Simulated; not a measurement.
The calculation used an electronic-structure code, DFT PBE, scalar-relativistic, plane waves, PAW. Settings: cutoff 420 eV, Γ-centred meshes spaced at most about 0.3 Å⁻¹, and about 0.25 Å⁻¹ or finer for metals (2π included), Gaussian smearing. No spin polarisation.

These are static total energies at zero pressure.

Two forms of Cd₃Hg₂Se₅ were relaxed alike.

A.

```
CELL_PARAMETERS angstrom
2.20055 1.27049 17.94796
-2.20055 1.27049 17.94796
0.00000 -2.54097 17.94796
ATOMIC_POSITIONS crystal
Cd 0.19943 0.19943 0.19943
Cd 0.79996 0.79996 0.79996
Cd 0.40036 0.40036 0.40036
Hg 0.00042 0.00042 0.00042
Hg 0.59969 0.59969 0.59969
Se 0.64992 0.64992 0.64992
Se 0.24933 0.24933 0.24933
Se 0.84983 0.84983 0.84983
Se 0.45028 0.45028 0.45028
Se 0.05077 0.05077 0.05077
```

B.

```
CELL_PARAMETERS angstrom
-2.20068 2.20068 15.54167
2.20068 -2.20068 15.54167
2.20068 2.20068 -15.54167
ATOMIC_POSITIONS crystal
Cd 0.09906 0.09906 0.00000
Cd 0.50000 0.50000 0.00000
Cd 0.90094 0.90094 0.00000
Hg 0.69931 0.69931 0.00000
Hg 0.30069 0.30069 0.00000
Se 0.14852 0.64852 0.50000
Se 0.54953 0.04953 0.50000
Se 0.95047 0.45047 0.50000
Se 0.35148 0.85148 0.50000
Se 0.75000 0.25000 0.50000
```

Question: Which placement of the atoms is lower in energy, and by how much?

Answer: They are level within the accuracy (under 1 meV/atom apart). The two share one framework of sites and differ in which element sits where. A has Cd and Hg ordered on zinc blende sites, space group R3m (No. 160), 30.1 Å³/atom and no gap on its mesh; B has Cd and Hg ordered on zinc blende sites, space group I-4m2 (No. 119), 30.1 Å³/atom and no gap. Counting Se atoms around Cd and Hg (those within 1.25 times the shortest such distance or 1.15 times the sum of covalent radii, 1.27 where that leaves under three), A and B both have Cd 4, Hg 4. In A, Cd on its first site has 4 Se at 2.69 Å; Hg on its first site is surrounded by 4 Se at 2.70–2.71 Å; Se on its first site has 4 Hg at 2.70 Å; 7 more sites not described. In B, around Cd on a site of symmetry 2mm lie 4 Se at 2.68–2.69 Å; around Hg lie 4 Se at 2.71 Å; Se on a site of symmetry 2mm is surrounded by 2 Cd at 2.68 Å and 2 Hg at 2.71 Å; 3 more sites not described. Both come from invented guesses.

For metals, differences of a few meV/atom aren't resolved. Spin–orbit coupling, which can matter for Hg, is left out. Cells relaxed within their symmetry can be saddle points.
